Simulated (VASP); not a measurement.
# KBr: relaxation of the cell

KBr, Fm-3m (no. 225), 2 atoms in the cell. RPBE; PAW potentials Br_GW, K_sv_GW (PBE set).

What the run is for: choice of potentials; Relaxation passes: 2.

## Input

INCAR.step1:
```
SYSTEM = KBr
GGA      = RP             ! functional
ISMEAR   = 0              ! smearing method
SIGMA    = 0.03           ! smearing width, eV
LWAVE    = .FALSE.        ! write WAVECAR
LCHARG   = .FALSE.        ! write CHGCAR
NSW      = 60             ! ionic steps
PREC     = Accurate       ! precision mode
LASPH    = .TRUE.         ! aspherical terms in the spheres
LREAL    = .FALSE.        ! projectors in reciprocal space
ALGO     = Normal         ! electronic algorithm
EDIFF    = 1E-7           ! SCF threshold, eV
NELM     = 120            ! most SCF steps
GGA_COMPAT= .FALSE.      
IBRION   = 2              ! ionic algorithm
ISIF     = 3              ! what is computed and relaxed
EDIFFG   = -0.005         ! ionic threshold
NELMIN   = 4            
ENCUT    = 500            ! plane-wave cutoff, eV
EFERMI   = MIDGAP        
```

INCAR.step3, as INCAR.step1 but for:
```
- NSW = 60
- IBRION = 2
- ISIF = 3
- EDIFFG = -0.005
- NELMIN = 4
+ ISIF = 2
```

KPOINTS:
```
k-points
0
Gamma
  6 6 6
```

POSCAR.step1:
```
KBr
1.0
    0.0000000000      3.3000000000      3.3000000000
    3.3000000000      0.0000000000      3.3000000000
    3.3000000000      3.3000000000      0.0000000000
Br K
1 1
Direct
    0.5000000000      0.5000000000      0.5000000000
    0.0000000000      0.0000000000      0.0000000000
```

Commands (each step's output is kept before the next begins):
```
cat potpaw_PBE.64/Br_GW/POTCAR potpaw_PBE.64/K_sv_GW/POTCAR > POTCAR
cp INCAR.step1 INCAR
cp POSCAR.step1 POSCAR
mpirun -np 1 vasp_std > vasp.out
cp CONTCAR POSCAR
mpirun -np 1 vasp_std > vasp.out
cp CONTCAR POSCAR
cp INCAR.step3 INCAR
mpirun -np 1 vasp_std > vasp.out
```

## Result

- Volume (A^3): 82.620
- Pressure left (GPa): 0.00
- Ionic steps: 8
- SCF steps in all: 116

Ionic steps (each pass sets up its plane waves anew for its first cell):

| Pass | Step | Energy (eV) | Volume (A^3/atom) | Pressure (GPa) | SCF steps |
|---|---|---|---|---|---|
| 1 | 1 | -8.31785 | 35.9370 | 2.05 | 16 |
| 1 | 2 | -8.36221 | 38.3880 | 0.91 | 13 |
| 1 | 3 | -8.37430 | 42.3724 | -0.31 | 13 |
| 1 | 4 | -8.37678 | 41.2451 | -0.03 | 13 |
| 1 | 5 | -8.37680 | 41.1311 | -0.00 | 10 |
| 2 | 6 | -8.38073 | 41.1311 | 0.05 | 15 |
| 2 | 7 | -8.38077 | 41.2076 | 0.03 | 10 |
| 2 | 8 | -8.38079 | 41.3100 | 0.00 | 10 |

The volume after each pass is 41.1311, 41.3100 A^3/atom.

VASP 6.6.1 took 118 s on 1 core (Intel Xeon Platinum 8488C (Sapphire Rapids)), a shared host.
